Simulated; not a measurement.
Method: DFT PBE, scalar-relativistic, plane waves, PAW. Settings: cutoff 420 eV, Γ-centred meshes spaced at most about 0.3 Å⁻¹, and about 0.25 Å⁻¹ or finer for metals (2π included), Gaussian smearing. No spin polarisation.

Temperature and zero-point effects are left out.

Two relaxed structures of Zr2Br:

A.

Space group P4/mmm (No. 123). a = 3.255 Å, b = 3.255 Å, c = 6.405 Å, α = 90.00°, β = 90.00°, γ = 90.00°
```csv
atom,site,symmetry,x,y,z
Zr,2h,4mm,0.5000,0.5000,0.2767
Br,1a,4/mmm,0.0000,0.0000,0.0000
```

B.

Space group Fm-3m (No. 225). a = 6.496 Å, b = 6.496 Å, c = 6.496 Å, α = 90.00°, β = 90.00°, γ = 90.00°
| atom | site | symmetry | x | y | z |
| --- | --- | --- | --- | --- | --- |
| Zr | 8c | -43m | 0.2500 | 0.7500 | 0.7500 |
| Br | 4b | m-3m | 0.5000 | 0.0000 | 0.0000 |

Question: Which would you expect to be lower, and how large is the difference?

Answer: A is lower, by 35 meV/atom. A has space group P4/mmm (No. 123), 22.6 Å³/atom and no gap on its mesh; B has the anti-fluorite type, space group Fm-3m (No. 225), 22.8 Å³/atom and no gap. Even the lower one lies +0.25 eV/atom against the reference forms of the elements (uncorrected), so neither is stable at this level. In A, Zr has 1 Zr at 2.86 Å, 4 Br at 2.90 Å, 4 Zr at 3.26 Å and 1 Zr at 3.54 Å; Br is surrounded by 8 Zr at 2.90 Å and 4 Br at 3.26 Å. In B, Zr is surrounded by 4 Br at 2.81 Å and 6 Zr at 3.25 Å; Br has 8 Zr at 2.81 Å. Both come from invented guesses. The lowest form computed isn't among them: it has space group P-4m2 (No. 115), 24.8 Å³/atom and lies 0.65 eV/atom below the best shown.

In P4/mmm, Fm-3m an odd number of electrons in the primitive cell allows no gap without spin; a larger cell or a magnetic state could open one. A magnetic state wasn't ruled out in cells without spin, among them P4/mmm, Fm-3m. Cells relaxed within their symmetry can be saddle points. Some candidate types were left out of the draw beforehand, so a known form may be missing.
